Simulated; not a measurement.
Computed with DFT PBE, scalar-relativistic, plane waves, PAW. Cutoff 420 eV, Γ-centred meshes of about 0.25 Å⁻¹ or finer for metals and 0.3 Å⁻¹ for insulators (2π included), Gaussian smearing. No spin polarisation.

Structures of La2O, relaxed with PBE:

A.

Space group I4_1/amd:1 (No. 141). a = 5.089 Å, b = 5.089 Å, c = 11.285 Å, α = 90.00°, β = 90.00°, γ = 90.00°
```json
{"atom": "La", "site": "8e", "symmetry": "2mm.", "x": "0.5000", "y": "0.5000", "z": "0.2642"}
{"atom": "O", "site": "4a", "symmetry": "-4m2", "x": "0.0000", "y": "0.5000", "z": "0.2500"}
```

B.

Space group P-3m1 (No. 164). a = 3.826 Å, b = 3.826 Å, c = 19.106 Å, α = 90.00°, β = 90.00°, γ = 120.00°
```
atom  site  symmetry       x       y       z
  La    2d       3m. 0.3333  0.6667  0.0787
  La    2d       3m. 0.6667  0.3333  0.2513
  La    2d       3m. 0.3333  0.6667  0.4246
   O    2d       3m. 0.6667  0.3333  0.1299
   O    1a      -3m. 0.0000  0.0000  0.0000
```

With PBE the energies per atom relative to A are: B +27 meV.

Task: What do the differences become with r2SCAN (500 eV) at these PBE geometries?

Result: The order stays A < B.

```json
{"cell": "A", "group": "I4_1/amd", "coarse PBE screen (meV/atom, to 10)": "0", "PBE, fine mesh (meV/atom)": "0", "r2SCAN at the PBE cell (meV/atom)": "0", "r2SCAN pressure (GPa)": "-0.1", "gap PBE (eV)": "0.00", "gap r2SCAN (eV)": "0.00"}
{"cell": "B", "group": "P-3m1", "coarse PBE screen (meV/atom, to 10)": "20", "PBE, fine mesh (meV/atom)": "27", "r2SCAN at the PBE cell (meV/atom)": "49", "r2SCAN pressure (GPa)": "-0.2", "gap PBE (eV)": "0.00", "gap r2SCAN (eV)": "0.00"}
```

Energies count from A, gaps are read on the mesh, and pressure is positive in compression.

For metals, differences of a few meV/atom aren't resolved. With atoms moved at random, B came back. A had no clear such test and can be a saddle point.

Wall time of the runs with 6 to 9 atoms in the input, where recorded: r2SCAN single point (2 runs), 28 to 39 s each; PBE cell relaxation (2 runs), 90 s to 3.2 min each. They ran on one thread of Intel Xeon 6975P-C (Granite Rapids). Launch command: `dft run input.yaml --threads 1 --pin off --max-ram 2560MiB --backend cpu --events-out ev --progress --plain --runs-dir out`. The times give a sense of scale, and aren't a controlled comparison. The hosts were shared with other jobs. The program was a development build.
